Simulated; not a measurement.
Lu₂InGe₂, settings compared

Input:

```yaml
crystal:
  lattice:
    - [7.191113, 0.0, 0.0]
    - [0.0, 7.191113, 0.0]
    - [0.0, 0.0, 4.122804]
  atoms:
    - { symbol: Lu, position: [0.17773, 0.67773, 0.5] }
    - { symbol: Lu, position: [0.32227, 0.17773, 0.5] }
    - { symbol: Lu, position: [0.82227, 0.32227, 0.5] }
    - { symbol: Lu, position: [0.67773, 0.82227, 0.5] }
    - { symbol: In, position: [0.0, 0.0, 0.0] }
    - { symbol: In, position: [0.5, 0.5, 0.0] }
    - { symbol: Ge, position: [0.37749, 0.87749, 0.0] }
    - { symbol: Ge, position: [0.12251, 0.37749, 0.0] }
    - { symbol: Ge, position: [0.62251, 0.12251, 0.0] }
    - { symbol: Ge, position: [0.87749, 0.62251, 0.0] }
  symmetry: { tolerance: 0.0003 }
kpoints:
  mp_grid: { grid: [3, 3, 5], shift: [0, 0, 0] }
magnetization:
  spin_polarized: false
scf:
  occupations: { method: fermi_dirac }
hamiltonian:
  pseudopotentials: { kind: paw }
  xc: lda
basis:
  ecutwfc: 420
output:
  forces: true
  stress: true
  eigenvalues: true
```

Launch command:

```bash
dft run input.yaml --threads 1 --pin off --max-ram 2560MiB --backend cpu --events-out ev --progress --plain --runs-dir out
```

Origin of the cell: a known structure type with other elements, at an estimated volume, so it need not be a known compound.

The smearing width isn't typed, so it takes its default of 0.1 eV.

Output of this run (shortened):

```
Pseudopotentials: kind: paw
Pseudopotential: Lu, paw, valence charge 25, recommended cutoff 420 eV (normal), Lu.paw
Pseudopotential: In, paw, valence charge 13, recommended cutoff 420 eV (normal), In.paw
Pseudopotential: Ge, paw, valence charge 14, recommended cutoff 420 eV (normal), Ge.paw
Functional definition: SPW92
  exchange = slater_x
  correlation = pw_c
Crystal: 10 atoms, lattice volume = 213.199 Å³
Basis set: ecut = 420 eV, 4149 PW (Γ)
Bands: 110, of which v1, the nominal top of the filled ones, is band 91 counted from 1 (90 counted from 0)
Symmetry: 16 space group operations
Space group: P4/mbm (ITA 127), of the structure as read, at distance tolerance 1.8e-3 Å
k-points: 9 of 45
[… 8 lines left out …]
Initial density: superposition of atomic densities (neutral atoms: chi_scale 0, normalization atom), corrected by the library's trained network
Functional: x = slater, c = lda
SCF iter   1: F=—  HF=-85755.954395 eV  Δρ=6.41e-3  dr2=4.37e-2  defer=8
SCF iter   2: F=—  HF=-85755.932191 eV  Δρ=3.23e-3  dr2=1.33e-2  defer=11
SCF iter   3: F=—  HF=-85755.931674 eV  Δρ=1.19e-3  dr2=2.55e-3  defer=6
SCF iter   4: F=—  HF=-85755.929607 eV  Δρ=5.25e-4  dr2=5.46e-4  defer=6
SCF iter   5: F=—  HF=-85755.929451 eV  Δρ=1.88e-4  dr2=7.90e-5  defer=5
SCF iter   6: F=—  HF=-85755.929168 eV  Δρ=4.44e-5  dr2=5.41e-6  defer=5
SCF iter   7: F=—  HF=-85755.929168 eV  Δρ=1.58e-5  dr2=4.53e-7  defer=5
SCF iter   8: F=—  HF=-85755.929168 eV  Δρ=7.10e-6  dr2=8.40e-8
SCF iter   9: F=-85755.929168 eV  HF=-85755.929168 eV  Δρ=1.88e-6  dr2=4.87e-9
SCF 1 converged in 9 iterations: F = -85755.929168 eV  dr2 = 4.87e-9
SCF converged after 9 iterations
Free energy (F): -85755.929168 eV
Harris-Foulkes:  -85755.929168 eV  (|F-HF|=9.46e-9)
Internal energy: -85755.823146 eV  (E = F + TS)
E sigma→0 (E₀):  -85755.876157 eV
Entropy (-TS):   -0.106021 eV (-10.602 meV/atom)
Fermi energy:    14.240876 eV
--- Per-component energies (eV) ---
  E_band       = -254.842018
  E_kinetic    = 2621.896658
  E_local      = -37048.052673  (includes V_loc(G=0)·N_el)
  E_nonlocal   = 4772.569886
  E_hartree    = 15695.949359
  E_xc         = -1601.376152
  E_vxc        = -1504.515031  (∫ρ·V_xc dr)
  E_paw        = -44337.414768  (= ΣΔE_a)
  E_vpaw       = -488.642601  (= ΣTr[D̂ρ^β])
  E_aug_tail   = 0.001213  (compensation charges beyond the density's cutoff)
  E_ewald      = -25876.873587
  E_core_change = 17.476917  (= ΣΔE_core)
  E_smearing   = -0.106021  (= −TS)
  Σ components = -85755.929168   (vs F -85755.929168, Δ=0.00e0)
--- Forces (eV/Å), atoms counted from 1 ---
  atom   1  Lu     0.015683     0.015683     0.000000
  atom   2  Lu    -0.015683     0.015683     0.000000
[… 3 lines left out …]
  atom   6  In     0.000000     0.000000     0.000000
  atom   7  Ge    -0.071100    -0.071100     0.000000
  atom   8  Ge     0.071100    -0.071100     0.000000
  atom   9  Ge     0.071100     0.071100     0.000000
  atom  10  Ge    -0.071100     0.071100     0.000000
  max |Σ_I F_I| component: 1.39e-17 eV/Å
--- Stress (GPa, compression-positive) ---
       -3.795371       0.000000       0.000000
        0.000000      -3.795371       0.000000
        0.000000       0.000000      -6.208095
  P = ⅓ Tr σ = -4.5996 GPa (-45.996 kbar)
```

The same input was run again with these changes:

1. `crystal.symmetry` { tolerance: 0.0003 } → { detect: false }; `basis.ecutwfc` 420 → "500 eV"; `scf.mixing.preconditioner` default → local_kerker
2. `crystal.symmetry` { tolerance: 0.0003 } → { detect: false }; `hamiltonian.xc` lda → pbe; `scf.lower_state_search` default → standard
3. `scf.eigensolver.kind` default → davidson; `total_charge` default → 1

```
 run        end  SCF iterations  P (GPa)  max force component (eV/Å)  moment (μB)  ΔE(σ→0) (meV/atom)
base  converged               9    -4.60                       0.071            –                   0
   1  converged               9    -4.60                       0.071            –               -0.93
   2  converged               8     2.09                       0.107            –                   –
   3  converged              11        –                       0.028            –                   –
```

Energies are compared only where functional, datasets, charge and starting cell are the same.

Caveats of the base run: no spin-orbit coupling, though heavy elements are present; the k mesh is coarse if the cell is a metal.

Run 3: charged cell with a uniform background, whose pressure depends on convention; no moments, though an odd count or open d shells may carry them.

The base run took 14 s on 1 thread of Intel(R) Xeon(R) Platinum 8375C CPU @ 2.90GHz (Ice Lake), on a shared host, peak memory 0.71 GiB, from the program's own first density.
